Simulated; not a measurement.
Al3InN4, ordered on the zincblende lattice (Cm) with 8 atoms a cell, relaxed with r2SCAN. It is monoclinic, Cm (No. 8); a = 10.624 Å, b = 3.188 Å, c = 5.553 Å, β = 100.0° in the conventional setting, 11.58 Å³ an atom. Al has 4 N at 1.89–1.96 Å; Al has 4 N at 1.86–1.95 Å; Al has 4 N at 1.85–1.92 Å; In has 4 N at 2.10–2.16 Å; N has 3 Al at 1.93 Å and 1 In at 2.16 Å; N has 4 Al at 1.92–1.96 Å; N has 3 Al at 1.89 Å and 1 In at 2.12 Å; N has 2 Al at 1.85–1.86 Å and 2 In at 2.10 Å.

```cif
data_structure
_symmetry_space_group_name_H-M 'P 1'
_symmetry_Int_Tables_number 1
_cell_length_a 5.5459
_cell_length_b 5.5459
_cell_length_c 5.5533
_cell_angle_alpha 99.621
_cell_angle_beta 99.621
_cell_angle_gamma 33.412
_cell_volume 92.61
loop_
_atom_site_label
_atom_site_type_symbol
_atom_site_fract_x
_atom_site_fract_y
_atom_site_fract_z
_atom_site_occupancy
Al1 Al 0.99492 0.99492 0.99009 1
Al2 Al 0.50363 0.50363 0.50783 1
Al3 Al 0.25155 0.25155 0.75008 1
In1 In 0.74872 0.74872 0.24860 1
N1 N 0.54265 0.54265 0.18037 1
N2 N 0.06794 0.06794 0.68994 1
N3 N 0.81469 0.81469 0.91046 1
N4 N 0.32589 0.32589 0.47263 1
```

The questions ask for values computed with a PAW code on this geometry. The calculation is non-magnetic, and the structure need not be a phase that has been made.

**Question.** Is there a gap with PBE, and of what kind?

**Answer.** With PBE the gap is 2.05 eV and direct, at Γ.

**Question.** How does the gap change from PBE to PBE+SOC (8×8×6)?

**Answer.** PBE+SOC gives a direct gap of 2.05 eV at Γ. The gap differs by 0.00 eV from PBE's.

**Question.** Estimate the gap with r2SCAN on 8×8×6.

**Answer.** With r2SCAN the gap is 2.51 eV and direct, at Γ. The gap differs by +0.46 eV from PBE's.

**Question.** How does the gap change from PBE to HSE06 (6×6×4)?

**Answer.** The HSE06 gap is direct at Γ: 3.25 eV. The gap differs by +1.20 eV from PBE's.

**Question.** What does PBE0 give for the gap (6×6×4 mesh)?

**Answer.** With PBE0 the gap is 3.95 eV and direct, at Γ. The gap differs by +1.90 eV from PBE's.

**Question.** What do these levels agree on?

**Answer.** r2SCAN covers 38 % of the step from PBE to HSE06, while HSE06 needs about 10 times r2SCAN's rough cost (on a coarser mesh). Spin-orbit coupling moves the least or the direct gap by up to 0.01 eV, so it can be left out where a tenth of an eV counts. All these functionals give a gap of the same kind, direct.

Only the levels marked +SOC include spin-orbit coupling.

Timing: 7 timed runs behind this (inputs of 8 atoms) took 12 s to 3.4 min of wall time each (median 47 s), on 4 threads of Arm Neoverse V1. Of these: PBE band structure, 12 s; r2SCAN single point, 20 s; PBE relaxation, 45 s; r2SCAN relaxation, 47 s; PBE0 single point, 3.4 min; HSE06 single point, 3.4 min. Launch command: `dft run input.yaml --threads 4 --pin off --max-ram 6451MiB --backend cpu --events-out ev --progress --plain --runs-dir out`. Each time covers all that its run computed. The hosts were shared with other jobs. The program was a development build.
